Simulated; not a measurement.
All numbers below come from an electronic-structure code, DFT PBE, scalar-relativistic, plane waves, PAW. All cells share a 420 eV cutoff and Γ-centred k meshes spaced about 0.3 Å⁻¹ or finer (0.25 for metals, 2π included). No spin polarisation.

A search over trial structures of HfTa₂N₄ gave this relaxed cell.

```
Hf Ta N
1.0
     0.00000    4.44604    4.44604
     4.44604    0.00000    4.44604
     4.44604    4.44604    0.00000
Hf Ta N
2 4 8
Direct
  0.50000 0.50000 0.50000
  0.75000 0.75000 0.75000
  0.12500 0.12500 0.62500
  0.12500 0.12500 0.12500
  0.62500 0.12500 0.12500
  0.12500 0.62500 0.12500
  0.36654 0.90038 0.36654
  0.90038 0.36654 0.36654
  0.36654 0.36654 0.90038
  0.36654 0.36654 0.36654
  0.34962 0.88346 0.88346
  0.88346 0.34962 0.88346
  0.88346 0.88346 0.34962
  0.88346 0.88346 0.88346
```

Problem. Does it survive phonon and random-displacement tests?

Solution. As far as tested, yes. The phonons at Γ show no imaginary mode. (Phonon run: 6×6×6 k mesh, Gaussian smearing of 0.10 eV.) After random moves of the atoms it relaxes back. Other q points weren't tested. The optical modes at Γ run from 86 to 784 cm⁻¹. The cell is of the spinel type. Hf has 4 N at 2.06 Å and 12 Ta at 3.69 Å; Ta has 6 N at 2.15 Å, 6 Ta at 3.14 Å and 6 Hf at 3.69 Å; N has 1 Hf at 2.06 Å and 3 Ta at 2.15 Å.

These runs have no spin–orbit coupling, which can matter for Hf and Ta. Phonons of metals hang on the k mesh and the smearing.

Wall time of the runs, where recorded: PBE cell relaxation (14 atoms), 77 s on one thread; PBE phonon run, 5 min on 3 threads. They ran on Arm Neoverse V1. Launch command of the longer: `dft run input.yaml --threads 3 --pin off --max-ram 7680MiB --backend cpu --events-out ev --progress --plain --runs-dir out`. The times give a sense of scale, and aren't a controlled comparison. The hosts were shared, and the program was a development build.
